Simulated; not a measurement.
# GdPd (CrB type): Hubbard U from linear response, part 2 of 2

Aim: compute U for the open shells of GdPd (CrB type) from the response of their occupations, under several protocols, and apply it.

DFT with U by linear response, scalar-relativistic, plane waves, PAW. Earlier steps stand in the parts before.

## Step 3: PBE, one shot, started from U = 0, 1×1×1 q-mesh, all-electron orthogonalised atomic projectors

File input.yaml:

```yaml
crystal:
  lattice:
    - [1.8618000277, -5.2960153462, 0.0]
    - [1.8618000277, 5.2960153462, 0.0]
    - [0.0, 0.0, 4.5450352633]
  atoms:
    - { symbol: Gd, position: [0.8612808272, 0.1387191728, 0.25], spin: 7.0 }
    - { symbol: Gd, position: [0.1387191728, 0.8612808272, 0.75], spin: 7.0 }
    - { symbol: Pd, position: [0.5857625225, 0.4142374775, 0.25] }
    - { symbol: Pd, position: [0.4142374775, 0.5857625225, 0.75] }
basis:
  ecutwfc: 420
  ecutrho_ratio: 4
kpoints:
  mp_grid: { grid: [8, 8, 6] }
hamiltonian:
  xc: pbe
  hubbard:
    sites: [{ species: Gd, l: f, u_eff: linear-response }]
    lr: { qmesh: [1, 1, 1] }
scf:
  occupations: { method: gaussian, width: 0.05 }
output:
  forces: true
  stress: true
  eigenvalues: true
  populations: true
  hubbard: { sites: [{ species: Gd, l: f }] }
  dos: { projected: true, de: 0.02 }
  write_density: true
  write_potential: true
  elf: true
  volumetric_format: npy
magnetization:
  spin_polarized: true
```

Launch:

```bash
dft run input.yaml --threads 4 --pin off --max-ram 6144MiB --backend cpu --events-out ev --progress --plain --runs-dir out
```

Log:

```text
Warning: output.stress: scf.convergence.dr2_threshold = 1e-7 eV (the SCF's general default) is looser than the 4e-10 eV advised for a printed stress (1e-10 eV for each atom of the cell: 4). What an SCF threshold leaves in a stress goes as its square root, and in the free energy as the threshold itself, and one threshold admits the most on a small cell: of the crystals measured, under no hybrid functional and no lock of the moments, on runs that ended without the residual-converged pass, on stresses that held no estimate of that error, the worst erred by over 100 MPa in a component at 1e-7 eV an atom and by under 5 at 1e-10. Set scf.convergence.dr2_threshold to 4e-10 eV or tighter. The threshold is an SCF's pass mark: one that does not reach it within its budget of iterations ends unconverged, or closes short of it on a stop that the run arms, and scf.convergence.dr2_threshold's page says what that costs each kind of run
Warning: RAYON_NUM_THREADS=4 ignored (pool sized by the plan → 4); use --threads N
Gd: projections on atomic orbitals take those of the free atom [Kr 4d10] 4f7 5s2 5p6 5d1 6s2, of charge +0.00 (hamiltonian.pseudopotentials.projection_atoms); the dataset's partial waves leave at most 2.5e-4 of an orbital's norm unspanned inside its sphere
Pd: projections on atomic orbitals take those of the free atom [Ar 3d10] 4s2 4p6 4d10, of charge +0.00 (hamiltonian.pseudopotentials.projection_atoms); the dataset's partial waves leave at most 1.0e-5 of an orbital's norm unspanned inside its sphere
Engine: dft, aarch64-unknown-linux-gnu
Pseudopotentials: kind: paw
Pseudopotential: Gd, paw, valence charge 18, recommended cutoff 420 eV (normal), Gd.paw
Pseudopotential: Pd, paw, valence charge 18, recommended cutoff 420 eV (normal), Pd.paw
Functional definition: PBE
  parameter kappa = 0.804
  parameter beta = 0.06672455060314922
  exchange = pbe_x(kappa = kappa, mu = beta*pi^2/3)
  correlation = pbe_c(beta = beta)
davidson cushion auto → off  (block headroom 9 ≥ Hubbard manifold empty extent 7; pin scf.eigensolver.cushion to override)
LR-U cycle 1: input U_eff = [0.000, 0.000] eV
Crystal: 4 atoms, lattice volume = 89.629 Å³
Basis set: ecut = 420 eV, 1745 PW (Γ), exchange–correlation on 80×80×64 points (8 copies of the dense FFT grid, shifted against one another)
Bands: 52, of which v1, the nominal top of the filled ones, is band 36 counted from 1 (35 counted from 0)
Symmetry: 8 space group operations
Space group: Cmcm (ITA 63), of the structure as read, at distance tolerance 4.5e-5 Å
Magnetic group: BNS 63.457 (UNI 555), of the structure as read, at distance tolerance 4.5e-5 Å
k-points: 84 of 384
Non-local potential: Gd, projectors of the file, l = 0: 3, l = 1: 2, l = 2: 2, l = 3: 3
Non-local potential: Pd, projectors of the file, l = 0: 2, l = 1: 2, l = 2: 2, l = 3: 1
PAW form: soft (Blöchl's): semilocal exchange-correlation on the pseudo side does not see the compensation charge
PAW one-centre angular grid: Gd, 590 points (default); XC on 64 Gauss nodes
PAW one-centre angular grid: Pd, 590 points (default); XC on 64 Gauss nodes
Initial density: superposition of atomic densities (chi_scale 0.1, normalization cell, long waves kept (reshape's long-wave potential 0.00 eV rms))
Starting moments: Σ|m| = 14 μB on 2 of 4 sites
Initial wavefunctions: pseudopotential atomic-orbital guess
Functional: x = pbe(κ = 0.804, μ = 0.2195149727645171), c = pbe(β = 0.06672455060314922)
SCF iter   1: F=—  HF=-32685.619464 eV  |F-HF|=—  |Δ(HF+E_count)|=         —  Δρ=7.60e-1 (↑3.79e-1 ↓7.60e-1)  dr2=1.65e3  dr2_m=4.96e1  M=3.466 μB ∫|m|=3.473 μB  β_m=0.30  ethr=1.00e-1  ⟨swp⟩=4.5  Hψ=22264  notcnv=0
preconditioner: auto → Kerker (q_TF=auto, 2.631 Å⁻¹)  [metal: Δε(μ)=0.001 eV  Ē_g=10.626 eV  σ=0.050 eV  W_gap=0.01  n_scr=26 (ndim 8)  ℏωp=28.3 eV  f_vac=0.000  D(μ)=4.72/eV (n_scr^D=44)]
spin=Collinear: Kerker preconditioning applied to the charge; magnetization (m = ρ↑ − ρ↓) channel mixes plain (no charge-response kernel on spin).
SCF iter   2: F=—  HF=-32843.510925 eV  |F-HF|=—  |Δ(HF+E_count)|=    1.58e2  Δρ=7.46e-1 (↑7.46e-1 ↓4.46e-1)  dr2=1.17e3  dr2_m=2.30e1  M=1.494 μB ∫|m|=1.588 μB  β_m=0.30  ethr=1.00e-1  ⟨swp⟩=5.2  Hψ=31958  notcnv=0
SCF iter   3: F=—  HF=-32620.264212 eV  |F-HF|=—  |Δ(HF+E_count)|=    2.23e2  Δρ=3.89e-1 (↑1.81e-1 ↓3.89e-1)  dr2=2.67e2  dr2_m=1.04e1  M=8.485 μB ∫|m|=8.497 μB  β_m=1.00  ethr=1.00e-1  ⟨swp⟩=5.1  Hψ=28680  notcnv=0  defer=108
SCF iter   4: F=—  HF=-32704.664247 eV  |F-HF|=—  |Δ(HF+E_count)|=    8.44e1  Δρ=7.52e-1 (↑3.50e-1 ↓7.52e-1)  dr2=1.23e3  dr2_m=3.80e1  M=0.813 μB ∫|m|=0.855 μB  β_m=0.30  ethr=1.00e-1  ⟨swp⟩=4.0  Hψ=25050  notcnv=0
SCF iter   5: F=—  HF=-32609.123668 eV  |F-HF|=—  |Δ(HF+E_count)|=    9.55e1  Δρ=3.57e-1 (↑2.07e-1 ↓3.57e-1)  dr2=4.03e1  dr2_m=6.24e1  M=13.110 μB ∫|m|=13.111 μB  β_m=1.00  ethr=1.00e-1  ⟨swp⟩=4.0  Hψ=24561  notcnv=0
SCF iter   6: F=—  HF=-32642.305666 eV  |F-HF|=—  |Δ(HF+E_count)|=    3.32e1  Δρ=8.87e-1 (↑2.02e-1 ↓8.87e-1)  dr2=1.12e3  dr2_m=1.23e2  M=1.104 μB ∫|m|=1.476 μB  β_m=0.30  ethr=5.60e-2  ⟨swp⟩=4.0  Hψ=25397  notcnv=0
SCF iter   7: F=—  HF=-32625.215886 eV  |F-HF|=—  |Δ(HF+E_count)|=    1.71e1  Δρ=4.20e-1 (↑4.20e-1 ↓2.69e-1)  dr2=4.23e2  dr2_m=5.13e0  M=5.899 μB ∫|m|=5.939 μB  β_m=0.30  ethr=5.60e-2  ⟨swp⟩=4.0  Hψ=26103  notcnv=0
SCF iter   8: F=—  HF=-32606.685895 eV  |F-HF|=—  |Δ(HF+E_count)|=    1.85e1  Δρ=2.28e-1 (↑2.18e-1 ↓2.28e-1)  dr2=1.05e1  dr2_m=3.96e1  M=13.636 μB ∫|m|=13.637 μB  β_m=1.00  ethr=5.60e-2  ⟨swp⟩=3.9  Hψ=20705  notcnv=0
SCF iter   9: F=—  HF=-32599.359956 eV  |F-HF|=—  |Δ(HF+E_count)|=    7.33e0  Δρ=5.93e-2 (↑2.67e-2 ↓5.93e-2)  dr2=9.14e0  dr2_m=5.05e-1  M=14.493 μB ∫|m|=14.507 μB  β_m=1.00  ethr=1.45e-2  ⟨swp⟩=2.5  Hψ=18354  notcnv=0  defer=1
SCF iter  10: F=—  HF=-32606.149598 eV  |F-HF|=—  |Δ(HF+E_count)|=    6.79e0  Δρ=4.03e-2 (↑4.03e-2 ↓3.75e-2)  dr2=7.93e0  dr2_m=5.63e-3  M=14.621 μB ∫|m|=14.657 μB  β_m=0.30  ethr=1.27e-2  ⟨swp⟩=2.0  Hψ=17478  notcnv=0
[... 1 line left out ...]
spin-set hold released at iteration 10 (site moments contracting): the magnetisation degrees of freedom join the quasi-Newton model from the next iteration; the mixer history was flushed
[... 16 lines left out ...]
SCF 1 converged in 25 iterations: F = -32613.578475 eV  dr2 = 9.45e-13
LR-U reference ψ shed before the perturbed-orbit SCFs — 0.23 GiB of wavefunction and exchange-operator storage released
NSCF: frozen V_eff on 84 k-points
NSCF: frozen V_eff on 84 k-points
DFPT response loops at q = (0, 0, 0) (fractional): preconditioner auto → Kerker (q_TF=auto, 2.631 Å⁻¹) (partly filled bands, converged f_vac=0.000); β = 1.00, the filter's whole step (`scf.mixing.beta` (0.30) is not read by the response loops under this deck's `scf.mixing.preconditioner`; to damp them name `kerker` or `kerker_dos`, under which they read `scf.mixing.beta`, and type it under 1.00, their step now; both keys bind the ground state too); Broyden in place of MSR1
LR-U cycle 1: largest |computed − input| of the U and V asked for = 4.6936 eV
LR-U result after 1 cycle(s), on the 1×1×1 q mesh at shift [0, 0, 0]:
  orbit [0, 1]: n₀ = 7.1090, χ₀ = -0.1660 eV⁻¹, χ = -0.0933 eV⁻¹, U = 4.694 eV (written back: yes)
  q = [0.0000, 0.0000, 0.0000], weight 1.0000: sites [0] shifted on 84 pairs of k-points with 52 bands, 9 passes, the loops' stops and last bands leave some 2.2e-5 eV⁻¹ in χ
[... 1 line left out ...]
preconditioner: auto → Kerker (q_TF=auto, 2.631 Å⁻¹)  [metal: Δε(μ)=0.005 eV  Ē_g=10.688 eV  σ=0.050 eV  W_gap=0.06  n_scr=26 (ndim 8)  ℏωp=28.3 eV  f_vac=0.000  D(μ)=10.61/eV (n_scr^D=154)]
spin=Collinear: Kerker preconditioning applied to the charge; magnetization (m = ρ↑ − ρ↓) channel mixes plain (no charge-response kernel on spin).
[... 4 lines left out ...]
Mixer restart at iter 5: flushing history
spin-set hold released at iteration 5 (site moments contracting): the magnetisation degrees of freedom join the quasi-Newton model from the next iteration; the mixer history was flushed
SCF iter   6: F=—  HF=-32606.877413 eV  |F-HF|=—  |Δ(HF+E_count)|=    7.55e0  Δρ=1.36e-2 (↑8.76e-3 ↓1.36e-2)  dr2=4.12e-1  dr2_m=7.33e-3  M=14.889 μB ∫|m|=15.062 μB  β_m=0.65  ethr=1.27e-3  ⟨swp⟩=2.4  Hψ=15738  notcnv=0  defer=645
SCF iter   7: F=—  HF=-32613.368366 eV  |F-HF|=—  |Δ(HF+E_count)|=    6.49e0  Δρ=8.84e-3 (↑8.84e-3 ↓3.01e-3)  dr2=1.09e-1  dr2_m=1.20e-2  M=14.752 μB ∫|m|=14.925 μB  β_m=0.56  ethr=5.72e-4  ⟨swp⟩=5.1  Hψ=21767  notcnv=0  defer=628
SCF iter   8: F=—  HF=-32613.307360 eV  |F-HF|=—  |Δ(HF+E_count)|=   6.10e-2  Δρ=2.64e-3 (↑2.64e-3 ↓2.09e-3)  dr2=1.97e-2  dr2_m=1.40e-3  M=14.756 μB ∫|m|=14.925 μB  β_m=0.78  ethr=1.51e-4  ⟨swp⟩=4.6  Hψ=20684  notcnv=0  defer=623
SCF iter   9: F=—  HF=-32613.303304 eV  |F-HF|=—  |Δ(HF+E_count)|=   4.06e-3  Δρ=9.36e-4 (↑9.36e-4 ↓8.57e-4)  dr2=3.95e-3  dr2_m=1.42e-4  M=14.740 μB ∫|m|=14.903 μB  β_m=0.88  ethr=2.74e-5  ⟨swp⟩=2.6  Hψ=14471  notcnv=0  defer=621
SCF iter  10: F=—  HF=-32613.303288 eV  |F-HF|=—  |Δ(HF+E_count)|=   1.58e-5  Δρ=6.70e-4 (↑5.74e-4 ↓6.70e-4)  dr2=1.63e-3  dr2_m=4.67e-6  M=14.730 μB ∫|m|=14.889 μB  β_m=0.86  ethr=5.49e-6  ⟨swp⟩=2.9  Hψ=15471  notcnv=0  defer=621
SCF iter  11: F=—  HF=-32613.303150 eV  |F-HF|=—  |Δ(HF+E_count)|=   1.38e-4  Δρ=2.67e-4 (↑2.67e-4 ↓2.17e-4)  dr2=2.02e-4  dr2_m=2.43e-6  M=14.728 μB ∫|m|=14.884 μB  β_m=0.93  ethr=2.26e-6  ⟨swp⟩=2.0  Hψ=11018  notcnv=0  defer=621
SCF iter  12: F=—  HF=-32613.303131 eV  |F-HF|=—  |Δ(HF+E_count)|=   1.93e-5  Δρ=5.63e-5 (↑5.63e-5 ↓4.55e-5)  dr2=1.04e-5  dr2_m=2.78e-7  M=14.725 μB ∫|m|=14.880 μB  β_m=0.96  ethr=2.81e-7  ⟨swp⟩=2.5  Hψ=12401  notcnv=0  defer=621
SCF iter  13: F=—  HF=-32613.303133 eV  |F-HF|=—  |Δ(HF+E_count)|=   2.01e-6  Δρ=1.22e-5 (↑1.03e-5 ↓1.22e-5)  dr2=6.79e-7  dr2_m=2.67e-8  M=14.724 μB ∫|m|=14.879 μB  β_m=0.98  ethr=1.44e-8  ⟨swp⟩=2.1  Hψ=11607  notcnv=0  defer=621
SCF iter  14: F=-32613.303133 eV  HF=-32613.303133 eV  |F-HF|=6.92e-9  |Δ(HF+E_count)|=   1.58e-7  Δρ=2.67e-6 (↑2.20e-6 ↓2.67e-6)  dr2=3.42e-8  dr2_m=4.80e-10  M=14.724 μB ∫|m|=14.878 μB  ethr=1.39e-10  ⟨swp⟩=18.0  Hψ=80773  notcnv=0
SCF 2 converged in 14 iterations: F = -32613.303133 eV  dr2 = 3.42e-8
SCF converged after 14 iterations
Magnetization: 14.7238 μB (43.3619 up, 28.6381 down)
Absolute magnetization: 14.8791 μB (∫|ρ↑−ρ↓|, with the PAW one-centre terms)
Spin contamination: 0.0280 ħ² per cell (⟨S²⟩ above its minimum at these occupations)
Per-site moments (μB) at R_I (Å): [(7.103596874786778, 1.203798065126421), (7.103596874786777, 1.203798065126421), (-0.016742800948841813, 1.2001618791370516), (-0.01674280094884052, 1.2001618791370516)]
Free energy (F): -32613.303133 eV
Harris-Foulkes:  -32613.303133 eV  (|F-HF|=6.92e-9)
Internal energy: -32613.300090 eV  (E = F + TS)
E sigma→0 (E₀):  -32613.301611 eV
Entropy (-TS):   -0.003043 eV (-0.761 meV/atom)
Fermi energy:    16.035455 eV
--- Per-component energies (eV) ---
  E_band       = -410.307742
  E_kinetic    = 1843.913417
  E_local      = -8250.302447  (includes V_loc(G=0)·N_el)
  E_nonlocal   = 1002.135556
  E_hartree    = 3413.313814
  E_xc         = -808.955357
  E_vxc        = -935.557144  (∫ρ·V_xc dr)
  E_hubbard    = 0.139794  (on-site DFT+U / exact-exchange correction)
  E_vhub       = -32.690017  (the Hubbard potential's part of the band-sum identity)
  E_paw        = -20396.212659  (= ΣΔE_a)
  E_vpaw       = -864.437724  (= ΣTr[D̂ρ^β])
  E_aug_tail   = 0.000400  (compensation charges beyond the density's cutoff)
  E_ewald      = -9417.332609
  E_smearing   = -0.003043  (= −TS)
  E_closure    = -0.000000  (closes the sum)
  Σ components = -32613.303133   (vs F -32613.303133, Δ=0.00e0)
--- Forces (eV/Å), atoms counted from 1 ---
  atom   1  Gd     0.00000000    -0.02403135     0.00000000
  atom   2  Gd     0.00000000     0.02403135     0.00000000
  atom   3  Pd     0.00000000    -0.00063699     0.00000000
  atom   4  Pd     0.00000000     0.00063699     0.00000000
  max |Σ_I F_I| component: 6.94e-18 eV/Å
--- Stress (GPa, compression-positive) ---
        3.593140       0.000000       0.000000
        0.000000       3.345155       0.000000
        0.000000       0.000000       3.361035
  P = ⅓ Tr σ = 3.4331 GPa (34.331 kbar)
--- Band table (eV; the first three rows and the last of 168) ---
  k-point 0 ↑: bands = ["-68.7185", "-68.7099", "-34.4885", "-34.4878", "-34.4477", "-34.4221", "-34.4197", "-34.4109", "-29.4327", "-29.3955", "-6.9886", "-6.8909", "-6.7009", "-6.6596", "-6.6592", "-6.6391", "8.4884", "8.4997", "8.5117", "8.5151", "8.5185", "8.5372", "8.5430", "8.5459", "8.5505", "8.5580", "8.5661", "8.5715", "8.5732", "8.5789", "9.8099", "11.4978", "11.6752", "11.8983", "12.0903", "12.2880", "12.8719", "12.9820", "13.2278", "13.3652", "13.7772", "14.1083", "16.6611", "16.8888", "17.0817", "17.6719", "18.2110", "18.4500", "18.5454", "19.7215", "20.4034", "20.6091"]
  k-point 1 ↑: bands = ["-68.7179", "-68.7105", "-34.4906", "-34.4890", "-34.4439", "-34.4213", "-34.4207", "-34.4116", "-29.4294", "-29.3973", "-6.9664", "-6.8889", "-6.6983", "-6.6885", "-6.6802", "-6.6448", "8.4829", "8.4894", "8.5173", "8.5198", "8.5268", "8.5319", "8.5339", "8.5434", "8.5468", "8.5644", "8.5652", "8.5670", "8.5787", "8.5806", "10.1047", "11.4646", "11.7531", "12.0164", "12.3392", "12.4079", "12.7221", "13.1232", "13.2745", "13.3274", "13.5251", "14.2731", "16.2668", "16.8248", "17.0400", "17.4161", "17.7795", "18.1514", "18.4108", "20.1966", "20.2406", "20.5241"]
  k-point 2 ↑: bands = ["-68.7164", "-68.7121", "-34.4936", "-34.4918", "-34.4363", "-34.4238", "-34.4191", "-34.4136", "-29.4212", "-29.4026", "-6.9068", "-6.8746", "-6.7559", "-6.7375", "-6.6901", "-6.6592", "8.4700", "8.4837", "8.5187", "8.5230", "8.5260", "8.5322", "8.5360", "8.5430", "8.5469", "8.5514", "8.5541", "8.5635", "8.5879", "8.5918", "10.8980", "11.5780", "11.9441", "12.2946", "12.5979", "12.5982", "12.6752", "12.6945", "13.2876", "13.3638", "13.5553", "14.5597", "15.2223", "16.7779", "16.9400", "17.0544", "17.0853", "17.7566", "18.4038", "19.4430", "20.1750", "20.5528"]
  k-point 83 ↓: bands = ["-68.7465", "-68.7465", "-34.5296", "-34.5296", "-34.4628", "-34.4628", "-34.4486", "-34.4486", "-26.2689", "-26.2689", "-4.7772", "-4.7772", "-4.3441", "-4.3441", "-4.3120", "-4.3120", "12.2514", "12.2514", "12.3229", "12.3229", "12.5754", "12.5754", "13.0200", "13.0200", "13.3296", "13.3296", "13.4116", "13.4116", "15.4981", "15.4981", "18.0901", "18.0901", "18.3312", "18.3312", "18.4119", "18.4119", "18.5128", "18.5128", "18.5161", "18.5161", "18.5865", "18.5865", "18.6478", "18.6478", "18.7146", "18.7146", "19.2573", "19.2573", "19.5662", "19.5662", "20.8430", "20.8430"]
Occupation matrices written to <dir>
--- Löwdin populations: 4 sites ---
  site symbol       q [e]    m [muB]
     0     Gd     18.4279     7.3783
     1     Gd     18.4279     7.3783
     2     Pd     17.2620    -0.0352
     3     Pd     17.2620    -0.0352
  spilling = 0.008613 (of n_electrons = 72.000000)
--- Occupation matrices: 2 shells (run DFT+U table (all-electron-ortho-atomic); ε = 2.37e-4) ---
  Gd0 f_4F: site group C2v (mm2)
  Gd0 f_4F up     Tr n = 6.9972  λ = 1.000 1.000 1.000 1.000 1.000 1.000 1.000  [7× z3 0.14 A1(0.29)]
  Gd0 f_4F dn     Tr n = 0.0271  λ = 0.002 0.003 0.003 0.003 0.005 0.005 0.006  [yz2 0.52 A1(1.00) | 3× xyz 0.33 B1(0.33) | y(3x2-y2) 0.52 A1(1.00) | z(x2-y2) 0.98 B2(1.00) | xz2 0.66 B1(1.00)]
  Gd1 f_4F: site group C2v (mm2)
  Gd1 f_4F up     Tr n = 6.9972  λ = 1.000 1.000 1.000 1.000 1.000 1.000 1.000  [7× z3 0.14 A1(0.29)]
  Gd1 f_4F dn     Tr n = 0.0271  λ = 0.002 0.003 0.003 0.003 0.005 0.005 0.006  [yz2 0.52 A1(1.00) | 3× xyz 0.33 B1(0.33) | y(3x2-y2) 0.52 A1(1.00) | z(x2-y2) 0.98 B2(1.00) | xz2 0.66 B1(1.00)]
  Tr n, λ and their labels are of the run-group-symmetrised matrices; stabiliser: 8 of 16 elements of G0×{1,Θ} (closed), max defect 9.3e-16 at τ = 5.0e-5
```

It took 2.4 min on 4 threads of Arm Neoverse V1, shared host; peak memory 1.7 GiB.

Result: volume 22.407 Å³/atom, pressure 3.43 GPa, no gap, moments in the atoms' spheres Gd 7.10 μB.

U = χ0⁻¹ − χ⁻¹ is taken from the full response matrices; their on-site elements and the result:

```csv
shell on atoms,occupation in the state that responds,χ0 (1/eV),χ (1/eV),U (eV)
"Gd 1, 2",7.11,-0.166,-0.0933,4.69
```

States per cell in windows of 1 eV (zero at the Fermi level), total and by projection:

```csv
from,to,up,down,Pd 4d,Gd 4f,Gd 5d,Gd 6s
-7,-6,0.00,0.00,0.00,0.00,0.00,0.00
-6,-5,0.16,0.07,0.01,0.00,0.01,0.19
-5,-4,2.09,1.59,2.32,0.01,0.63,0.58
-4,-3,5.13,5.32,8.80,0.04,1.08,0.37
-3,-2,3.68,3.82,6.49,0.03,0.58,0.29
-2,-1,0.98,1.20,0.63,0.01,1.04,0.28
-1,0,1.30,0.56,0.20,0.01,1.20,0.20
0,1,1.75,1.41,0.28,0.05,2.22,0.20
1,2,2.13,2.28,0.41,0.28,3.04,0.13
2,3,1.21,14.78,0.28,13.13,2.12,0.12
```

Below -7 eV the file holds 14.0 more states, down to its end at -10 eV.

The projection uses the shells of the potentials' files: it has no valence p orbitals on Gd, Pd, so such weight is missing from the shares.

## Step 4: The protocols side by side

What follows sums up all 2 parts.

| protocol | U (eV) | gap with that U (eV) | pressure (GPa) | wall time | CPU time |
| --- | --- | --- | --- | --- | --- |
| PBE, one shot, started from U = 0, 2×2×2 q-mesh, all-electron orthogonalised atomic projectors | 5.09 on Gd | metal | 3.5 | 8.1 min | 32 min |
| PBE, one shot, started from U = 0, 1×1×1 q-mesh, all-electron orthogonalised atomic projectors | 4.69 on Gd | metal | 3.4 | 2.4 min | 9.2 min |

U on the Gd atoms ranges from 4.7 to 5.1 eV over these protocols: it depends on the protocol, the q-mesh included, as the rows show. The base state had no gap (PBE+U); with the computed U the gap is zero in every run. Open d and f shells can converge to several self-consistent states; these numbers belong to the ones reached here. Spin–orbit coupling is left out, though the cell holds Gd; it splits the 4f levels.
